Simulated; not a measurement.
Calculated with an electronic-structure code: BaTaO3, relaxation

Input:

```yaml
crystal:
  lattice:
    - [4.233316, 0.0, 0.0]
    - [0.0, 4.233316, 0.0]
    - [0.0, 0.0, 4.233316]
  atoms:
    - { symbol: Ta, position: [0.0, 0.0, 0.0] }
    - { symbol: Ba, position: [0.5, 0.5, 0.5] }
    - { symbol: O, position: [0.5, 0.0, 0.0] }
    - { symbol: O, position: [0.0, 0.5, 0.0] }
    - { symbol: O, position: [0.0, 0.0, 0.5] }
  symmetry: { tolerance: 0.0003 }
kpoints:
  mp_grid: { grid: [4, 4, 4], shift: [0, 0, 0] }
magnetization:
  spin_polarized: false
scf:
  occupations: { method: fermi_dirac }
  n_extra_bands: 4
  lower_state_search: "off"
hamiltonian:
  pseudopotentials: { kind: paw }
  xc: r2scan
  hubbard: { sites: [{ species: Ta, l: d, u_eff: 4.0 }], double_counting: fll }
basis:
  ecutwfc: 500
output:
  forces: true
  stress: true
  eigenvalues: true
relax:
  max_steps: 40
  cell: {}
```

The command:

```bash
dft run input.yaml --threads 1 --pin off --max-ram 2560MiB --backend cpu --events-out ev --progress --plain --runs-dir out
```

Origin of the cell: a known structure type with other elements, at an estimated volume, so it need not be a known compound.

The smearing width isn't typed, so it takes its default of 0.1 eV.

Output (shortened):

```
SCF iter   1: F=-17616.628276 eV  HF=-17617.576548 eV  Δρ=5.01e-2  dr2=2.16e0  dr2_τ=1.33e-1
SCF iter   2: F=-17617.366787 eV  HF=-17617.653892 eV  Δρ=2.73e-2  dr2=7.51e-1  dr2_τ=3.67e-2
SCF iter   3: F=-17617.554508 eV  HF=-17617.663388 eV  Δρ=1.34e-2  dr2=1.47e-1  dr2_τ=2.16e-2
SCF iter   4: F=-17617.622540 eV  HF=-17617.633975 eV  Δρ=3.33e-3  dr2=1.97e-2  dr2_τ=1.29e-3
SCF iter   5: F=-17617.628510 eV  HF=-17617.629395 eV  Δρ=1.57e-3  dr2=2.87e-3  dr2_τ=1.23e-4
SCF iter   6: F=-17617.629479 eV  HF=-17617.629459 eV  Δρ=3.01e-4  dr2=8.24e-5  dr2_τ=4.50e-6
SCF iter   7: F=-17617.629499 eV  HF=-17617.629501 eV  Δρ=7.30e-5  dr2=5.66e-6  dr2_τ=3.47e-7
SCF iter   8: F=-17617.629501 eV  HF=-17617.629501 eV  Δρ=1.64e-5  dr2=4.05e-7  dr2_τ=1.02e-8
SCF iter   9: F=-17617.629501 eV  HF=-17617.629501 eV  Δρ=5.46e-6  dr2=3.14e-8  dr2_τ=1.63e-9
relax step   1: F+E_penalty+E_count = -17617.629501 eV  Δ(F+E_penalty+E_count) = +0.000e0 eV  max|allowed force component| = 0.0 eV/Å  Δτ_max = 0.0000 Å  P = -13.954 GPa  Ω = 75.865 Å³  (9 SC […]
relax step   2: F+E_penalty+E_count = -17617.825372 eV  Δ(F+E_penalty+E_count) = -1.959e-1 eV  max|allowed force component| = 0.0 eV/Å  Δτ_max = 0.0000 Å  P = +11.211 GPa  Ω = 65.719 Å³  ener […]
relax step   3: F+E_penalty+E_count = -17617.939838 eV  Δ(F+E_penalty+E_count) = -1.145e-1 eV  max|allowed force component| = 0.0 eV/Å  Δτ_max = 0.0000 Å  P = -1.584 GPa  Ω = 69.882 Å³  energ […]
relax step   4: F+E_penalty+E_count = -17617.942977 eV  Δ(F+E_penalty+E_count) = -3.140e-3 eV  max|allowed force component| = 0.0 eV/Å  Δτ_max = 0.0000 Å  P = -0.143 GPa  Ω = 69.338 Å³  energ […]
relax step   5: F+E_penalty+E_count = -17617.943019 eV  Δ(F+E_penalty+E_count) = -4.187e-5 eV  max|allowed force component| = 0.0 eV/Å  Δτ_max = 0.0000 Å  P = -0.001 GPa  Ω = 69.286 Å³  energ […]
relax step   6: F+E_penalty+E_count = -17617.940177 eV  Δ(F+E_penalty+E_count) = +2.842e-3 eV  max|allowed force component| = 0.0 eV/Å  Δτ_max = 0.0000 Å  P = +0.027 GPa  Ω = 69.286 Å³  stress off target by 2.73e-2 GPa […]
SCF 6 converged in 7 iterations: F = -17617.940177 eV  dr2 = 3.98e-12
basis re-selected at this cell: Δ(F+E_penalty+E_count) = +2.842e-3 eV, ΔP = +0.028 GPa vs the last step (what re-selecting the basis moved, of the pressure what is left beyond the Pulay corre […]
SCF converged after 7 iterations
Free energy (F): -17617.940177 eV
Harris-Foulkes:  -17617.940177 eV  (|F-HF|=7.28e-12)
Internal energy: -17617.847140 eV  (E = F + TS)
E sigma→0 (E₀):  -17617.893658 eV
Entropy (-TS):   -0.093038 eV (-18.608 meV/atom)
Fermi energy:    15.268580 eV
--- Per-component energies (eV) ---
  E_band       = -159.308140
  E_kinetic    = 1068.370391
  E_local      = -1985.766715  (includes V_loc(G=0)·N_el)
  E_nonlocal   = 211.641704
  E_hartree    = 731.088486
  E_xc         = -584.802680
  E_vxc        = -690.023701  (∫ρ·V_xc dr)
  E_hubbard    = 4.350998  (on-site DFT+U / exact-exchange correction)
  E_vhub       = 2.248215  (the Hubbard potential's part of the band-sum identity)
  E_paw        = -14154.497074  (= ΣΔE_a)
  E_vpaw       = -266.351321  (= ΣTr[D̂ρ^β])
  E_aug_tail   = 0.003250  (compensation charges beyond the density's cutoff)
  E_vtau       = 38.393027  (kinetic-family band-sum trace: ∫τ·v_τ [+ j·A + Jᵃ·Aᵃ] dr)
  E_ewald      = -2907.453813
  E_core_change = -0.781687  (= ΣΔE_core)
  E_smearing   = -0.093038  (= −TS)
  Σ components = -17617.940177   (vs F -17617.940177, Δ=0.00e0)
--- Forces (eV/Å), atoms counted from 1 ---
  atom   1  Ta    -0.000000     0.000000     0.000000
  atom   2  Ba    -0.000000     0.000000    -0.000000
  atom   3  O     -0.000000     0.000000    -0.000000
  atom   4  O      0.000000     0.000000    -0.000000
  atom   5  O     -0.000000    -0.000000    -0.000000
  max |Σ_I F_I| component: 0.0 eV/Å
--- Stress (GPa, compression-positive) ---
        0.027308       0.000000      -0.000000
        0.000000       0.027308      -0.000000
       -0.000000      -0.000000       0.027308
  P = ⅓ Tr σ = 0.0273 GPa (0.273 kbar)
Occupation matrices written to <dir>
--- Relaxed structure (5 steps of the walk, 5 accepted, 1 SCFs on fresh bases) ---
  F+E_penalty+E_count = -17617.940177 eV   max|allowed force component| = 0.0 eV/Å   (the final SCF, on the basis selected at the relaxed cell)
  cell:  # Å, volume = 69.2862 Å³
    - [4.107229, 0.0, 0.0]
    - [0.0, 4.107229, 0.0]
    - [0.0, 0.0, 4.107229]
  atoms:
    - { symbol: Ta, position: [0.0, 0.0, 0.0] }
    - { symbol: Ba, position: [0.5, 0.5, 0.5] }
    - { symbol: O, position: [0.5, 0.0, 0.0] }
    - { symbol: O, position: [0.0, 0.5, 0.0] }
    - { symbol: O, position: [0.0, 0.0, 0.5] }
```

Caveats: no moments, though an odd count or open d shells may carry them; no spin-orbit coupling, though heavy elements are present; the k mesh is coarse if the cell is a metal; the relaxation held the start's symmetry, so the end may be a saddle point.

It ran for 19 s of wall time on 1 CPU thread(s) of a shared host, from the program's own first density.
